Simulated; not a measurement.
Computed with DFT PBE, scalar-relativistic, plane waves, PAW. All cells share a 420 eV cutoff and Γ-centred k meshes spaced at most about 0.3 Å⁻¹ (about 0.25 or finer for metals, 2π included). No spin polarisation in the final relaxations.

Temperature and zero-point effects are left out. All come from trial cells, and lower structures may exist.

Problem. Which of these relaxed structures of Si2P3 is the lowest in energy?
A.

```cif
data_structure
_symmetry_space_group_name_H-M 'R-3m:H'
_symmetry_Int_Tables_number 166
_cell_length_a 3.5905
_cell_length_b 3.5905
_cell_length_c 52.2695
_cell_angle_alpha 90.000
_cell_angle_beta 90.000
_cell_angle_gamma 120.000
_cell_volume 583.57
loop_
_atom_site_label
_atom_site_type_symbol
_atom_site_symmetry_multiplicity
_atom_site_Wyckoff_symbol
_atom_site_fract_x
_atom_site_fract_y
_atom_site_fract_z
_atom_site_occupancy
Si1 Si 6 c 0.00000 0.00000 0.72386 1
Si2 Si 6 c 0.00000 0.00000 0.87723 1
P1 P 6 c 0.66667 0.33333 0.70497 1
P2 P 6 c 0.66667 0.33333 0.85390 1
P3 P 6 c 0.00000 0.00000 0.76689 1
```

B.

```cif
data_structure
_symmetry_space_group_name_H-M 'P-4m2'
_symmetry_Int_Tables_number 115
_cell_length_a 3.4209
_cell_length_b 3.4209
_cell_length_c 6.6858
_cell_angle_alpha 90.000
_cell_angle_beta 90.000
_cell_angle_gamma 90.000
_cell_volume 78.24
loop_
_atom_site_label
_atom_site_type_symbol
_atom_site_symmetry_multiplicity
_atom_site_Wyckoff_symbol
_atom_site_fract_x
_atom_site_fract_y
_atom_site_fract_z
_atom_site_occupancy
Si1 Si 2 g 0.50000 0.00000 0.27143 1
P1 P 1 a 0.00000 0.00000 0.00000 1
P2 P 2 g 0.50000 0.00000 0.65511 1
```

C.

```cif
data_structure
_symmetry_space_group_name_H-M 'P-3m1'
_symmetry_Int_Tables_number 164
_cell_length_a 4.3012
_cell_length_b 4.3012
_cell_length_c 5.0246
_cell_angle_alpha 90.000
_cell_angle_beta 90.000
_cell_angle_gamma 120.000
_cell_volume 80.50
loop_
_atom_site_label
_atom_site_type_symbol
_atom_site_symmetry_multiplicity
_atom_site_Wyckoff_symbol
_atom_site_fract_x
_atom_site_fract_y
_atom_site_fract_z
_atom_site_occupancy
Si1 Si 2 d 0.33333 0.66667 0.23654 1
P1 P 1 a 0.00000 0.00000 0.00000 1
P2 P 2 d 0.33333 0.66667 0.75300 1
```

D.

```cif
data_structure
_symmetry_space_group_name_H-M 'C2/m'
_symmetry_Int_Tables_number 12
_cell_length_a 5.2496
_cell_length_b 4.8545
_cell_length_c 6.3173
_cell_angle_alpha 90.000
_cell_angle_beta 90.197
_cell_angle_gamma 90.000
_cell_volume 160.99
loop_
_atom_site_label
_atom_site_type_symbol
_atom_site_symmetry_multiplicity
_atom_site_Wyckoff_symbol
_atom_site_fract_x
_atom_site_fract_y
_atom_site_fract_z
_atom_site_occupancy
Si1 Si 4 i 0.20030 0.00000 0.20935 1
P1 P 4 i 0.76301 0.00000 0.18382 1
P2 P 2 d 0.50000 0.00000 0.50000 1
```

Solution. A. It has space group R-3m (No. 166); the next, D, with space group C2/m (No. 12), lies 0.32 eV/atom higher. Counting P atoms around Si (those within 1.25 times the shortest such distance or 1.15 times the sum of covalent radii; a slash parts the counts of unlike sites), the lowest has Si 4/6 and the next has Si 5. The lowest holds P–P pairs (shortest 2.15 Å); the next holds P–P units of three or more atoms (shortest 2.43 Å).

No dispersion correction is applied, so the spacing and binding between layers, chains or molecules are poorly described (R-3m), and this can change margins and order among such cells. In C2/m, P-4m2, P-3m1 an odd number of electrons in the primitive cell allows no gap without spin; a larger cell or a magnetic state could open one. A magnetic state wasn't ruled out in cells without spin, among them C2/m, P-4m2, P-3m1. Cells relaxed within their symmetry can be saddle points. The R-3m cell of Si2P3 came from shaking the C2/m one. Some types were kept out of the candidates beforehand, so the set may lack a known form.

Run times: 4 of the runs behind this (PBE cell relaxation; inputs of 5 to 10 atoms) needed 66 s to 7.6 min of wall time each, on one thread of Arm Neoverse V2. Launch command: `dft run input.yaml --threads 1 --pin off --max-ram 2560MiB --backend cpu --events-out ev --progress --plain --runs-dir out`. The hosts were shared, so the times are rough. The program was a development build.
